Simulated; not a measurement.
Theory: DFT PBE, scalar-relativistic, plane waves, PAW. Cutoff 420 eV, Γ-centred meshes of about 0.25 Å⁻¹ or finer for metals and 0.3 Å⁻¹ for insulators (2π included), Gaussian smearing. No spin polarisation.

All energies are static (0 K, no zero-point motion).

Compare these two cells of AlH7, each relaxed at this level.

1.

```
CELL_PARAMETERS angstrom
2.60879 0.00000 0.00000
0.00000 5.74673 3.85863
0.00000 -5.74673 3.85863
ATOMIC_POSITIONS crystal
Al 0.50000 0.44299 0.44299
H 0.64355 0.14934 0.85045
H 0.35645 0.85045 0.14934
H 0.64355 0.85045 0.14934
H 0.35645 0.14934 0.85045
H 0.00000 0.28681 0.48442
H 0.00000 0.48442 0.28681
H 0.50000 0.64786 0.64786
```

2.

```
CELL_PARAMETERS angstrom
7.45367 0.00000 0.00000
-3.72684 6.45507 0.00000
0.00000 0.00000 4.78115
ATOMIC_POSITIONS crystal
Al 0.00000 0.00000 0.00000
Al 0.00000 0.00000 0.50000
H 0.33333 0.66667 0.42181
H 0.33333 0.66667 0.57819
H 0.33333 0.66667 0.92181
H 0.33333 0.66667 0.07819
H 0.66667 0.33333 0.92181
H 0.66667 0.33333 0.07819
H 0.66667 0.33333 0.42181
H 0.66667 0.33333 0.57819
H 0.00000 0.82351 0.75000
H 0.82351 0.00000 0.75000
H 0.82351 0.82351 0.25000
H 0.17649 0.17649 0.75000
H 0.00000 0.17649 0.25000
H 0.17649 0.00000 0.25000
```

Question: Which would you expect to be lower, and how large is the difference?

Answer: They are level within the accuracy (under 1 meV/atom apart). Cell 1 has space group Amm2 (No. 38), 14.5 Å³/atom and a gap of 3.14 eV on its mesh; cell 2 has space group P6_3/mcm (No. 193), 14.4 Å³/atom and a gap of 2.29 eV. Counting H atoms around Al (those within 1.25 times the shortest such distance or 1.15 times the sum of covalent radii; a plus sign parts nearer from farther groups), cell 1 has Al 1+4 and cell 2 has Al 6. Cell 1 and cell 2 both hold H–H pairs as short as in free H₂ molecules. In cell 1, around Al lie 1 H at 1.58 Å and 4 H at 1.79 Å; around H on a site of symmetry 1 lies 1 H at 0.75 Å; H on a site of symmetry m is surrounded by 2 Al at 1.79 Å; 1 more site not described. In cell 2, Al is surrounded by 6 H at 1.78 Å; H on a site of symmetry 3 has 1 H at 0.75 Å; H on a site of symmetry m2m has 2 Al at 1.78 Å. Both come from trial cells of a structure search, whose lowest cell (P1, 16.4 Å³/atom) lies 24 meV/atom below the lower of the two.

Weakly bound directions are ill-defined at this level, which has no dispersion term (Amm2, P6_3/mcm), and this can change margins and order among such cells. Kohn–Sham gaps at this level usually fall short of measured ones. With hydrogen, zero-point motion can shift such differences by 10 meV/atom or more. With atoms moved at random, cell 1 (by 7 meV/atom) and cell 2 (by 25 meV/atom) fell into a lower structure. Some types were kept out of the candidates beforehand, so the set may lack a known form.

Time and hardware: 3 of the runs behind this (PBE cell relaxation; inputs of 8 to 16 atoms) took 14 s to 6.8 min of wall time each, on one thread of Arm Neoverse V2. Launch command: `dft run input.yaml --threads 1 --pin off --max-ram 2560MiB --backend cpu --events-out ev --progress --plain --runs-dir out`. The hosts were shared, and the program was a development build.
